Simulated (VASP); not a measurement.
# CeO (F-43m) in VASP: single point with PBEsol+U

Aim: the single point of CeO with PBEsol+U.

All numbers are computed with VASP 6.6.1; they aren't measurements. Logs are shortened: lines on timing, memory, paths and dates and some standing lists are left out, and cuts for length are marked.

## (1) The structure

The structure is cubic, space group F-43m (No. 216). Conventional cell: a = 5.266 Å, b = 5.266 Å, c = 5.266 Å, α = 90.00°, β = 90.00°, γ = 90.00°. Ce (site symmetry -43m) is surrounded by 4 O at 2.28 Å. O (site symmetry -43m) has 4 Ce at 2.28 Å as nearest neighbours.

The cell comes from a database or a generator and needn't be the stable form of this composition.

## (2) Single point, PBEsol+U

Input file INCAR:

```
ALGO = Normal ; EDIFF = 1E-6
ENCUT = 520 ; GGA = PS
ISIF = 2 ; ISMEAR = 0
LASPH = True ; LCHARG = True
LDAU = True ; LDAUJ = 0 0
LDAUL = 3 -1 ; LDAUPRINT = 1
LDAUTYPE = 2 ; LDAUU = 4 0
LELF = True ; LMAXMIX = 6
LREAL = False ; LVHAR = True
LWAVE = False ; NBANDS = 16
NELM = 150 ; PREC = Accurate
SIGMA = 0.05
```

Input file KPOINTS:

```
k-points
0
Gamma
  6 6 6
```

Input file POSCAR:

```
CeO
1.0
    0.0000000000      2.6331826700      2.6331826700
    2.6331826700      0.0000000000      2.6331826700
    2.6331826700      2.6331826700      0.0000000000
Ce O
1 1
Direct
    0.0000000000      0.0000000000      0.0000000000
    0.2500000000      0.2500000000      0.2500000000
```

Potentials or basis: VASP PAW PBE potentials, release 64 (Ce, O).

The run is started by

```
$ cat potpaw_PBE.64/Ce/POTCAR potpaw_PBE.64/O/POTCAR > POTCAR
$ mpirun -np 1 vasp_std > vasp.out
```

OUTCAR:

```text
EDIFF = 1E-6
   ENCUT = 520
   GGA = PS
   ISIF = 2
   ISMEAR = 0
   LASPH = True
   LREAL = False
   NELM = 150
   PREC = Accurate

 ion  position               nearest neighbor table
   1  0.000  0.000  0.000-   2 2.28   2 2.28   2 2.28   2 2.28
   2  0.250  0.250  0.250-   1 2.28   1 2.28   1 2.28   1 2.28

  LATTYP: Found a face centered cubic cell.
 ALAT       =     5.2663653400

  Lattice vectors:

 A1 = (   0.0000000000,   2.6331826700,   2.6331826700)
 A2 = (   2.6331826700,   0.0000000000,   2.6331826700)
 A3 = (   2.6331826700,   2.6331826700,   0.0000000000)

Analysis of symmetry for initial positions (statically):
=====================================================================
 Subroutine PRICEL returns:
 Original cell was already a primitive cell.

 Routine SETGRP: Setting up the symmetry group for a
 face centered cubic supercell.

 Subroutine GETGRP returns: Found 24 space group operations
 (whereof 24 operations were pure point group operations)
 out of a pool of 48 trial point group operations.

The static configuration has the point symmetry T_d .

Analysis of symmetry for dynamics (positions and initial velocities):
=====================================================================
 Subroutine PRICEL returns:
 Original cell was already a primitive cell.

 Routine SETGRP: Setting up the symmetry group for a
 face centered cubic supercell.

 Subroutine GETGRP returns: Found 24 space group operations
 (whereof 24 operations were pure point group operations)
 out of a pool of 48 trial point group operations.

The dynamic configuration has the point symmetry T_d .

 Subroutine INISYM returns: Found 24 space group operations
 (whereof 24 operations are pure point group operations),
 and found     1 'primitive' translations

----------------------------------------------------------------------------------------

                                     Primitive cell

  volume of cell :      36.5151

  direct lattice vectors                    reciprocal lattice vectors
     0.000000000  2.633182670  2.633182670    -0.189884282  0.189884282  0.189884282
     2.633182670  0.000000000  2.633182670     0.189884282 -0.189884282  0.189884282
     2.633182670  2.633182670  0.000000000     0.189884282  0.189884282 -0.189884282

  length of vectors
     3.723882644  3.723882644  3.723882644     0.328889224  0.328889224  0.328889224

  position of ions in fractional coordinates (direct lattice)
     0.000000000  0.000000000  0.000000000
     0.250000000  0.250000000  0.250000000

  ion indices of the primitive-cell ions
   primitive index   ion index
                 1           1
                 2           2

----------------------------------------------------------------------------------------

 KPOINTS: k-points

Automatic generation of k-mesh.
 Grid dimensions read from file:
 generate k-points for:    6    6    6

 Generating k-lattice:

  Cartesian coordinates                     Fractional coordinates (reciprocal lattice)
    -0.031647380  0.031647380  0.031647380     0.166666667  0.000000000  0.000000000
     0.031647380 -0.031647380  0.031647380     0.000000000  0.166666667  0.000000000
     0.031647380  0.031647380 -0.031647380     0.000000000  0.000000000  0.166666667
[... 83 lines left out ...]
 non-spin polarized calculation
 Gauss-broadening in eV      SIGMA  =   0.05
  energy-cutoff  :      520.00
  volume of cell :       36.52
 maximum number of plane-waves:      1002
   NGX = 13   NGY = 13   NGZ = 13

 number of electron      18.0000007 magnetization

 Free energy of the ion-electron system (eV)
  ---------------------------------------------------
  ext. energy  EPLUGINS =         0.00000000
  ---------------------------------------------------
  free energy    TOTEN  =       -18.00206791 eV

  energy without entropy =      -17.99210099  energy(sigma->0) =      -17.99708445

atom =   1  type =  1  l = 3

 onsite density matrix

spin component  1

  0.0142  0.0000  0.0028 -0.0000 -0.0000 -0.0000 -0.0000
  0.0000  0.4332  0.0000  0.0000 -0.0000  0.0000 -0.0000
  0.0028  0.0000  0.0127 -0.0000 -0.0000  0.0000  0.0000
 -0.0000  0.0000 -0.0000  0.0164 -0.0000 -0.0000  0.0000
 -0.0000 -0.0000 -0.0000 -0.0000  0.0127  0.0000 -0.0028
 -0.0000  0.0000  0.0000 -0.0000  0.0000  0.0105 -0.0000
 -0.0000 -0.0000  0.0000  0.0000 -0.0028 -0.0000  0.0142

spin component  2

  0.0142  0.0000  0.0028 -0.0000 -0.0000 -0.0000 -0.0000
  0.0000  0.4332  0.0000  0.0000 -0.0000  0.0000 -0.0000
  0.0028  0.0000  0.0127 -0.0000 -0.0000  0.0000  0.0000
 -0.0000  0.0000 -0.0000  0.0164 -0.0000 -0.0000  0.0000
 -0.0000 -0.0000 -0.0000 -0.0000  0.0127  0.0000 -0.0028
 -0.0000  0.0000  0.0000 -0.0000  0.0000  0.0105 -0.0000
 -0.0000 -0.0000  0.0000  0.0000 -0.0028 -0.0000  0.0142

 occupancies and eigenvectors

  o =  0.0105  v =  0.0015 -0.0000 -0.0019  0.0000 -0.0037  1.0000 -0.0029  0.0000  0.0000  0.0000  0.0000  0.0000  0.0000  0.0000      0.0000  0.0000  0.0000  0.0000  0.0000  0.0000  0.0000  0.0000  0.0000  0.0000  0.0000  0.0000  0.0000  0.0000
  o =  0.0105  v =  0.0000  0.0000  0.0000  0.0000  0.0000  0.0000  0.0000  0.0015 -0.0000 -0.0019  0.0000 -0.0037  1.0000 -0.0029      0.0000  0.0000  0.0000  0.0000  0.0000  0.0000  0.0000  0.0000  0.0000  0.0000  0.0000  0.0000  0.0000  0.0000
  o =  0.0105  v = -0.6123 -0.0000  0.7905  0.0000  0.0118  0.0025  0.0092  0.0000  0.0000  0.0000  0.0000  0.0000  0.0000  0.0000      0.0000  0.0000  0.0000  0.0000  0.0000  0.0000  0.0000  0.0000  0.0000  0.0000  0.0000  0.0000  0.0000  0.0000
  o =  0.0105  v =  0.0000  0.0000  0.0000  0.0000  0.0000  0.0000  0.0000 -0.6123 -0.0000  0.7905  0.0000  0.0118  0.0025  0.0092      0.0000  0.0000  0.0000  0.0000  0.0000  0.0000  0.0000  0.0000  0.0000  0.0000  0.0000  0.0000  0.0000  0.0000
  o =  0.0105  v =  0.0092  0.0000 -0.0118 -0.0000  0.7905  0.0047  0.6123  0.0000  0.0000  0.0000  0.0000  0.0000  0.0000  0.0000      0.0000  0.0000  0.0000  0.0000  0.0000  0.0000  0.0000  0.0000  0.0000  0.0000  0.0000  0.0000  0.0000  0.0000
  o =  0.0105  v =  0.0000  0.0000  0.0000  0.0000  0.0000  0.0000  0.0000  0.0092  0.0000 -0.0118 -0.0000  0.7905  0.0047  0.6123      0.0000  0.0000  0.0000  0.0000  0.0000  0.0000  0.0000  0.0000  0.0000  0.0000  0.0000  0.0000  0.0000  0.0000
  o =  0.0164  v =  0.0000  0.0000  0.0000  0.0000  0.0000  0.0000  0.0000  0.7850 -0.0000  0.6080  0.0069  0.0726 -0.0000 -0.0938      0.0000  0.0000  0.0000  0.0000  0.0000  0.0000  0.0000  0.0000  0.0000  0.0000  0.0000  0.0000  0.0000  0.0000
  o =  0.0164  v =  0.7850 -0.0000  0.6080  0.0069  0.0726 -0.0000 -0.0938  0.0000  0.0000  0.0000  0.0000  0.0000  0.0000  0.0000      0.0000  0.0000  0.0000  0.0000  0.0000  0.0000  0.0000  0.0000  0.0000  0.0000  0.0000  0.0000  0.0000  0.0000
  o =  0.0164  v =  0.0000  0.0000  0.0000  0.0000  0.0000  0.0000  0.0000 -0.0938 -0.0000 -0.0726 -0.0007  0.6080  0.0000 -0.7850      0.0000  0.0000  0.0000  0.0000  0.0000  0.0000  0.0000  0.0000  0.0000  0.0000  0.0000  0.0000  0.0000  0.0000
  o =  0.0164  v = -0.0938 -0.0000 -0.0726 -0.0007  0.6080  0.0000 -0.7850  0.0000  0.0000  0.0000  0.0000  0.0000  0.0000  0.0000      0.0000  0.0000  0.0000  0.0000  0.0000  0.0000  0.0000  0.0000  0.0000  0.0000  0.0000  0.0000  0.0000  0.0000
  o =  0.0164  v =  0.0000  0.0000  0.0000  0.0000  0.0000  0.0000  0.0000 -0.0054 -0.0000 -0.0042  1.0000 -0.0001 -0.0000  0.0001      0.0000  0.0000  0.0000  0.0000  0.0000  0.0000  0.0000  0.0000  0.0000  0.0000  0.0000  0.0000  0.0000  0.0000
  o =  0.0164  v = -0.0054 -0.0000 -0.0042  1.0000 -0.0001 -0.0000  0.0001  0.0000  0.0000  0.0000  0.0000  0.0000  0.0000  0.0000      0.0000  0.0000  0.0000  0.0000  0.0000  0.0000  0.0000  0.0000  0.0000  0.0000  0.0000  0.0000  0.0000  0.0000
  o =  0.4332  v =  0.0000  0.0000  0.0000  0.0000  0.0000  0.0000  0.0000 -0.0000  1.0000  0.0000  0.0000 -0.0000  0.0000 -0.0000      0.0000  0.0000  0.0000  0.0000  0.0000  0.0000  0.0000  0.0000  0.0000  0.0000  0.0000  0.0000  0.0000  0.0000
  o =  0.4332  v = -0.0000  1.0000  0.0000  0.0000 -0.0000  0.0000 -0.0000  0.0000  0.0000  0.0000  0.0000  0.0000  0.0000  0.0000      0.0000  0.0000  0.0000  0.0000  0.0000  0.0000  0.0000  0.0000  0.0000  0.0000  0.0000  0.0000  0.0000  0.0000

 number of electron      18.0000008 magnetization

 Free energy of the ion-electron system (eV)
  ---------------------------------------------------
  ext. energy  EPLUGINS =         0.00000000
  ---------------------------------------------------
  free energy    TOTEN  =       -15.17849146 eV

  energy without entropy =      -15.17481030  energy(sigma->0) =      -15.17665088

 E-fermi :   8.2567     XC(G=0): -10.9614

 val. band max:        8.2434865335   @ k =   0.5000   0.5000   0.0000
 cond. band min:       8.2946824684   @ k =   0.5000   0.3333   0.0000
 fundamental gap:      0.0511959350
 Fermi energy:         8.2566592176

 k-point     1 :       0.0000    0.0000    0.0000
  band No.  band energies     occupation
      1     -27.0325      2.00000
      2     -11.3081      2.00000
      3      -9.1643      2.00000
      4      -9.1643      2.00000
      5      -9.1643      2.00000
      6       1.8101      2.00000
[... 281 lines left out ...]
      3     -10.0848      2.00000
      4      -9.8507      2.00000
      5      -7.2547      2.00000
      6       2.0956      2.00000
[... 8 lines left out ...]
     15      10.3580      0.00000
     16      10.3791      0.00000

------------------------ aborting loop because EDIFF is reached ----------------------------------------

  FORCE on cell =-STRESS in cart. coord.  units (eV):
  Direction    XX          YY          ZZ          XY          YZ          ZX
  --------------------------------------------------------------------------------------
  -------------------------------------------------------------------------------------
  Total        3.0089994      3.0089994      3.0089994      0.0000000      0.0000000      0.0000000
  in kB      132.0260793    132.0260793    132.0260793      0.0000000      0.0000000      0.0000000
  external PRESSURE =     132.0260793 kB  Pullay stress =       0.0000000 kB

 VOLUME and BASIS-vectors are now :
 -----------------------------------------------------------------------------
  energy-cutoff  :      520.00
  volume of cell :       36.52
      direct lattice vectors                 reciprocal lattice vectors
     0.000000000  2.633182670  2.633182670    -0.189884282  0.189884282  0.189884282
     2.633182670  0.000000000  2.633182670     0.189884282 -0.189884282  0.189884282
     2.633182670  2.633182670  0.000000000     0.189884282  0.189884282 -0.189884282

 POSITION                                       TOTAL-FORCE (eV/Angst)
 -----------------------------------------------------------------------------------
      0.00000      0.00000      0.00000        -0.000000     -0.000000     -0.000000
      1.31659      1.31659      1.31659         0.000000      0.000000      0.000000
 -----------------------------------------------------------------------------------
    total drift:                                0.000000      0.000000      0.000000

  FREE ENERGIE OF THE ION-ELECTRON SYSTEM (eV)
  ---------------------------------------------------
  free  energy   TOTEN  =       -15.1784914639 eV

  energy  without entropy=      -15.1748102987  energy(sigma->0) =      -15.17665088
```

It took 12 s on 1 thread of Intel Xeon 6975P-C (Granite Rapids), shared host; peak memory 0.17 GiB.

Results:

```
Free energy            : -15.1785 eV
Pressure               : 13.2 GPa
Band gap on the k mesh : none (metal or under the smearing width)
```

Eigenvalues of the final occupation matrices:
```csv
site,spin,trace,eigenvalues
site 1 f,1,0.51,0.01 0.01 0.01 0.02 0.02 0.02 0.43
site 1 f,2,0.51,0.01 0.01 0.01 0.02 0.02 0.02 0.43
```

Caveat: the PAW data sets were made with another functional, which shifts forces and pressure a little; the run has no spin polarisation; U without spin polarisation on a metal has little footing.
